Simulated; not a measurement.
Input and output of a one-shot G0W0 calculation on ZrO2 built on the fluorite prototype (a plane-wave code, G0W0@PBE with 53 empty bands, a screening cutoff of 80 eV and an 8×8×8 mesh). Cell and atoms come from a relaxation with r2SCAN.

Input file:
```yaml
crystal:
  lattice:
    - [0.0, 2.5447135857, 2.5447135857]
    - [2.5447135857, 0.0, 2.5447135857]
    - [2.5447135857, 2.5447135857, 0.0]
  atoms:
    - { symbol: Zr, position: [0.0, 0.0, 0.0] }
    - { symbol: O, position: [0.25, 0.25, 0.25] }
    - { symbol: O, position: [0.75, 0.75, 0.75] }
kpoints:
  mp_grid: { grid: [8, 8, 8] }
hamiltonian:
  xc: pbe
scf:
  occupations: { method: fixed }
gw:
  n_empty_bands: 53
  ecut_chi: 80
  qp_bands: [v2, c2]
  qp_kpoints: band_edges
  screening: { model: contour_deformation }
```

It took 55 s on 1 × NVIDIA H100 80GB HBM3 with 2 threads of AMD EPYC 7R13 Processor (Zen 3), with other jobs on the host, load about 2.2 per core; peak host memory 1.4 GiB.

Abridged output:
```
Functional definition: PBE
Crystal: 3 atoms, lattice volume = 32.957 Å³
Basis set: ecut = 420 eV, 645 PW (Γ)
Bands: 16, of which v1, the nominal top of the filled ones, is band 12 counted from 1 (11 counted from 0)
Symmetry: 48 space group operations
Space group: Fm-3m (ITA 225)
k-points: 29 of 512
preconditioner: auto → none  [insulator: Δε(μ)=3.393 eV  ℏωp=30.3 eV]
SCF converged after 6 iterations
Free energy (F): -5323.814283 eV
Fermi energy:    12.157806 eV
--- Per-component energies (eV) ---
  E_band       = -60.699301
  E_kinetic    = 688.022997
  E_local      = -1139.759175
  E_nonlocal   = 171.153636
  E_hartree    = 376.460832
  E_xc         = -312.139022
  E_vxc        = -383.083985
  E_paw        = -3268.852817
  E_vpaw       = -149.959345
  E_ewald      = -1838.705761
--- G₀W₀: contour deformation, 6 samples at zero and on the imaginary axis and 2 off it, 512 q-points, 53 empty bands' worth ---
    ik  band        ε_KS         Σx   Σc(E_QP)       V_xc       Z   E_QP_lin       E_QP  E_QP is
     0    11     11.6248   -26.0844     4.8187   -21.0435  0.7629    11.4021    11.4027  root
     0    12     11.6248   -26.0844     4.8187   -21.0435  0.7629    11.4021    11.4027  root
     0    13     15.5187   -10.4542    -5.2756   -16.8849  0.8028    16.6890    16.6738  root
     0    14     15.5187   -10.4542    -5.2756   -16.8849  0.8028    16.6890    16.6738  root
     1    11     11.3470   -25.4554     4.6565   -20.5484  0.7631    11.0958    11.0965  root
     1    12     11.3470   -25.4554     4.6565   -20.5484  0.7631    11.0958    11.0965  root
     1    13     15.8031   -11.1714    -5.1455   -17.5063  0.7974    17.0093    16.9925  root
     1    14     15.8031   -11.1714    -5.1455   -17.5063  0.7974    17.0093    16.9925  root
     2    11     10.8586   -24.9932     4.6320   -20.0551  0.7605    10.5512    10.5525  root
     2    12     10.8586   -24.9932     4.6320   -20.0551  0.7605    10.5512    10.5525  root
     2    13     16.2119   -11.7545    -5.1600   -18.1592  0.7906    17.4763    17.4566  root
     2    14     16.2119   -11.7545    -5.1600   -18.1592  0.7906    17.4763    17.4566  root
     3    11     10.5718   -25.4262     4.8739   -20.2072  0.7560    10.2250    10.2266  root
     3    12     10.5718   -25.4262     4.8739   -20.2072  0.7560    10.2250    10.2266  root
     3    13     16.2517   -11.3431    -5.3437   -17.9408  0.7920    17.5261    17.5056  root
     3    14     16.2517   -11.3431    -5.3437   -17.9408  0.7920    17.5261    17.5056  root
     4    11     10.5171   -25.8873     5.0540   -20.4773  0.7537    10.1591    10.1610  root
     4    12     10.5171   -25.8873     5.0540   -20.4773  0.7537    10.1591    10.1610  root
     4    13     16.1554   -10.9113    -5.4553   -17.6125  0.7950    17.4214    17.4013  root
     4    14     16.1554   -10.9113    -5.4553   -17.6125  0.7950    17.4214    17.4013  root
     5    11     11.6601   -26.2338     4.8371   -21.1858  0.7628    11.4487    11.4492  root
     5    12     11.6601   -26.2338     4.8371   -21.1858  0.7628    11.4487    11.4492  root
     5    13     15.6892   -10.4688    -5.3742   -17.0193  0.8004    16.8820    16.8655  root
     5    14     15.9923   -11.6196    -5.0532   -17.8792  0.7942    17.2164    17.1987  root
     6    11     11.3801   -25.9362     4.7995   -20.8946  0.7616    11.1372    11.1379  root
     6    12     11.4465   -25.9794     4.7857   -20.9637  0.7621    11.2158    11.2164  root
     6    13     15.9980   -10.8669    -5.4075   -17.4914  0.7953    17.2338    17.2150  root
     6    14     16.3341   -12.1549    -5.0211   -18.4237  0.7883    17.6017    17.5817  root
     8    11     10.5372   -25.8369     5.0188   -20.4766  0.7540    10.1940    10.1957  root
     8    12     10.7950   -25.8471     4.9265   -20.6169  0.7565    10.4900    10.4913  root
     8    13     16.2600   -11.4163    -5.1952   -17.8436  0.7930    17.5113    17.4921  root
     8    14     16.2803   -10.9458    -5.5214   -17.7244  0.7927    17.5584    17.5373  root
     9    11     10.0918   -25.1010     4.9074   -19.8041  0.7517     9.7001     9.7024  root
     9    12     11.1210   -26.1748     4.9329   -20.9770  0.7586    10.8552    10.8561  root
     9    13     16.0759   -10.9229    -5.3069   -17.4457  0.7970    17.3101    17.2918  root
     9    14     16.5044   -11.6453    -5.3553   -18.2773  0.7875    17.8034    17.7810  root
  […]
```

The points are ik 0 = (0, 0, 0) (Γ), ik 1 = (0, 0, 1/8), ik 2 = (0, 0, 1/4), ik 3 = (0, 0, 3/8), ik 4 = (0, 0, -1/2), ik 5 = (0, 1/8, 1/8), ik 6 = (0, 1/8, 1/4), ik 8 = (0, 1/8, -1/2), ik 9 = (0, 1/8, -3/8), ik 11 = (0, 1/8, -1/8), ik 12 = (0, 1/4, 1/4), ik 13 = (0, 1/4, 3/8); band 12 is the last filled one.

Over the mesh points the PBE gap of 3.36 eV becomes a quasiparticle gap of 4.63 eV (k = (0, -1/2, -1/2) to Γ), a change of +1.27 eV. Renormalisation factors Z lie between 0.75 and 0.80. G0W0 values are finite-basis, finite-mesh values.

No spin polarisation and no zero-point or thermal motion.
